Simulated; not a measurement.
A relaxed cell of SiBr5 is given with its symmetry left out. The cell was found from a proposed guess, not taken from experiment.

Theory: DFT PBE, scalar-relativistic, plane waves, PAW. Cutoff 420 eV, Γ-centred mesh, Gaussian smearing, no spin polarisation.

```
Si Br
1.0
     8.62857    0.00000    0.00000
    -4.31428    7.47256    0.00000
     0.00000    0.00000   10.95728
Si Br
2 10
Direct
  0.66667 0.33333 0.27322
  0.33333 0.66667 0.72678
  0.00000 0.00000 0.10519
  0.00000 0.00000 0.89481
  0.52724 0.47276 0.20522
  0.52724 0.05448 0.20522
  0.94552 0.47276 0.20522
  0.66667 0.33333 0.47496
  0.05448 0.52724 0.79478
  0.47276 0.52724 0.79478
  0.47276 0.94552 0.79478
  0.33333 0.66667 0.52504
```

The zero of energy is the elements' standard structures at the same level; no fitted shifts are applied. The references include crystalline Br.

Q: What space group does it have?

A: P-3m1 (No. 164). Conventional cell: a = 8.629 Å, c = 10.957 Å. Si is surrounded by 4 Br at 2.21 Å; Br on a site of symmetry 3m has 1 Br at 2.31 Å; Br on a site of symmetry m is surrounded by 1 Si at 2.21 Å; around Br on a second site of symmetry 3m lies 1 Si at 2.21 Å.

Q: What is its formation energy per atom?

A: −0.673 eV/atom. Whether it is stable depends on the other phases of the system, which aren't compared here.

Q: Is it a metal?

A: No, the gap on the 6×6×4 mesh is 2.14 eV.

The last run used a 6×6×4 mesh (in the run's order of axes) for its 12-atom cell and Gaussian smearing of 0.02 eV. Weakly bound directions are ill-defined at this level, which has no dispersion term. Kohn–Sham gaps at this level usually fall short of measured ones. The reference form of Br is held partly by dispersion forces, which this level lacks. Symmetry constrained the relaxation, so the result can be a saddle point.

Cost: 3 of the runs behind this (PBE cell relaxation; inputs of 12 atoms) needed 3 to 14 min of wall time each, on one thread of Intel Xeon at 2.5 GHz (Skylake/Cascade Lake). Launch command: `dft run input.yaml --threads 1 --pin off --max-ram 2560MiB --backend cpu --events-out ev --progress --plain --runs-dir out`. The hosts were shared, and the program was a development build.
